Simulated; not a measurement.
The calculation used DFT PBE, scalar-relativistic, plane waves, PAW. Settings: cutoff 420 eV, Γ-centred meshes spaced at most about 0.3 Å⁻¹ (2π included), Gaussian smearing. No spin polarisation in the final relaxations.

These are static total energies at zero pressure.

Two forms of Al₅GaP₆ were relaxed alike.

A.

```cif
data_structure
_symmetry_space_group_name_H-M 'P3m1'
_symmetry_Int_Tables_number 156
_cell_length_a 3.8862
_cell_length_b 3.8862
_cell_length_c 19.1566
_cell_angle_alpha 90.000
_cell_angle_beta 90.000
_cell_angle_gamma 120.000
_cell_volume 250.55
loop_
_atom_site_label
_atom_site_type_symbol
_atom_site_symmetry_multiplicity
_atom_site_Wyckoff_symbol
_atom_site_fract_x
_atom_site_fract_y
_atom_site_fract_z
_atom_site_occupancy
Al1 Al 1 c 0.66667 0.33333 0.16627 1
Al2 Al 1 c 0.66667 0.33333 0.49993 1
Al3 Al 1 c 0.66667 0.33333 0.83319 1
Al4 Al 1 b 0.33333 0.66667 0.99979 1
Al5 Al 1 b 0.33333 0.66667 0.66658 1
Ga1 Ga 1 b 0.33333 0.66667 0.33352 1
P1 P 1 c 0.66667 0.33333 0.29117 1
P2 P 1 c 0.66667 0.33333 0.62485 1
P3 P 1 c 0.66667 0.33333 0.95806 1
P4 P 1 b 0.33333 0.66667 0.12466 1
P5 P 1 b 0.33333 0.66667 0.45852 1
P6 P 1 b 0.33333 0.66667 0.79146 1
```

B.

```cif
data_structure
_symmetry_space_group_name_H-M 'P-4m2'
_symmetry_Int_Tables_number 115
_cell_length_a 3.8945
_cell_length_b 3.8945
_cell_length_c 16.5182
_cell_angle_alpha 90.000
_cell_angle_beta 90.000
_cell_angle_gamma 90.000
_cell_volume 250.53
loop_
_atom_site_label
_atom_site_type_symbol
_atom_site_symmetry_multiplicity
_atom_site_Wyckoff_symbol
_atom_site_fract_x
_atom_site_fract_y
_atom_site_fract_z
_atom_site_occupancy
Al1 Al 2 f 0.50000 0.50000 0.83335 1
Al2 Al 2 e 0.00000 0.00000 0.66669 1
Al3 Al 1 c 0.50000 0.50000 0.50000 1
Ga1 Ga 1 a 0.00000 0.00000 0.00000 1
P1 P 2 g 0.50000 0.00000 0.75004 1
P2 P 2 g 0.00000 0.50000 0.58334 1
P3 P 2 g 0.50000 0.00000 0.08369 1
```

Problem. Which would you expect to be lower, and how large is the difference?

Solution. B is lower, by 4 meV/atom. A has Al and Ga ordered on wurtzite sites, space group P3m1 (No. 156), 20.9 Å³/atom and a gap of 1.71 eV on its mesh; B has Al and Ga ordered on zinc blende sites, space group P-4m2 (No. 115), 20.9 Å³/atom and a gap of 1.62 eV. Counting P atoms around Al and Ga (those within 1.25 times the shortest such distance or 1.15 times the sum of covalent radii), A and B both have Al 4, Ga 4. Both come from invented guesses.

Kohn–Sham gaps at this level usually fall short of measured ones. Cells relaxed within their symmetry can be saddle points.

The zinc blende arrangement is favoured by only 4 meV/atom, a small margin that fits the two forms having the same tetrahedral first shell and nearly the same volume. What separates them begins beyond the nearest neighbours: zinc blende staggers all the bonds, whereas wurtzite eclipses those along its axis. Strongly ionic compounds gain enough electrostatic energy from the wurtzite arrangement to prefer it, but phosphides of Al and Ga are more covalent and normally adopt zinc blende, so the ordering is the expected one. Al and Ga also have similar tetrahedral radii, so misfit strain is probably minor in both cells.

The comparison is not purely one of stacking, however. The single Ga layer lies in a hexagonal basal plane in A and in a cube-face plane in B, so both the energy difference and the modest gap difference combine polytype with cation order. Neither result shows whether either ordered form would survive against a disordered alloy or separation into AlP and GaP.

Of two of the runs behind this (PBE cell relaxation; inputs of 12 atoms), the shorter took 1.8 min of wall time and the longer 2 min, on one thread of Arm Neoverse V2. Launch command: `dft run input.yaml --threads 1 --pin off --max-ram 2560MiB --backend cpu --events-out ev --progress --plain --runs-dir out`. The hosts were shared, and the program was a development build.
